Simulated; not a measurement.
Method: DFT PBE, scalar-relativistic, plane waves, PAW. Settings: cutoff 420 eV, Γ-centred meshes spaced at most about 0.3 Å⁻¹, and about 0.25 Å⁻¹ or finer for metals (2π included), Gaussian smearing. No spin polarisation.

All energies are static (0 K, no zero-point motion).

Compare these two cells of Ga2As, each relaxed at this level.

A.

```cif
data_structure
_symmetry_space_group_name_H-M 'C2/m'
_symmetry_Int_Tables_number 12
_cell_length_a 6.3009
_cell_length_b 5.1322
_cell_length_c 8.0108
_cell_angle_alpha 90.000
_cell_angle_beta 108.044
_cell_angle_gamma 90.000
_cell_volume 246.31
loop_
_atom_site_label
_atom_site_type_symbol
_atom_site_symmetry_multiplicity
_atom_site_Wyckoff_symbol
_atom_site_fract_x
_atom_site_fract_y
_atom_site_fract_z
_atom_site_occupancy
Ga1 Ga 4 i 0.20927 0.50000 0.85558 1
Ga2 Ga 4 i 0.22133 0.50000 0.46395 1
As1 As 4 i 0.40299 0.50000 0.20267 1
```

B.

```cif
data_structure
_symmetry_space_group_name_H-M 'P6/mmm'
_symmetry_Int_Tables_number 191
_cell_length_a 4.8698
_cell_length_b 4.8698
_cell_length_c 2.8816
_cell_angle_alpha 90.000
_cell_angle_beta 90.000
_cell_angle_gamma 120.000
_cell_volume 59.18
loop_
_atom_site_label
_atom_site_type_symbol
_atom_site_symmetry_multiplicity
_atom_site_Wyckoff_symbol
_atom_site_fract_x
_atom_site_fract_y
_atom_site_fract_z
_atom_site_occupancy
Ga1 Ga 2 d 0.33333 0.66667 0.50000 1
As1 As 1 a 0.00000 0.00000 0.00000 1
```

Question: Which form is favoured at zero pressure, and by what margin per atom?

Answer: A is lower, by 190 meV/atom. A has space group C2/m (No. 12), 20.5 Å³/atom and no gap on its mesh; B has space group P6/mmm (No. 191), 19.7 Å³/atom and no gap. Counting As atoms around Ga (those within 1.25 times the shortest such distance or 1.15 times the sum of covalent radii; a plus sign parts nearer from farther groups; the shortest distance is added where it is long for a bond; a slash parts the counts of unlike sites), A has Ga 1+1/4 and B has Ga 6 from 3.2 Å. The lower one is the more open, so pressure narrows the difference. In A, Ga on its first site is surrounded by 4 As at 2.63–2.67 Å; Ga on its second site has 2 Ga at 2.63 Å, 1 As at 2.68 Å, 1 As at 2.97 Å and 3 Ga at 3.02–3.16 Å; around As lie 5 Ga at 2.63–2.68 Å and 1 Ga at 2.97 Å. In B, Ga is surrounded by 5 Ga at 2.81–2.88 Å and 6 As at 3.16 Å; around As lie 2 As at 2.88 Å and 12 Ga at 3.16 Å. Origin: A, invented, then shaken at random and relaxed again; B, invented.

In P6/mmm an odd number of electrons in the primitive cell allows no gap without spin; a larger cell or a magnetic state could open one. Cells relaxed within their symmetry can be saddle points.
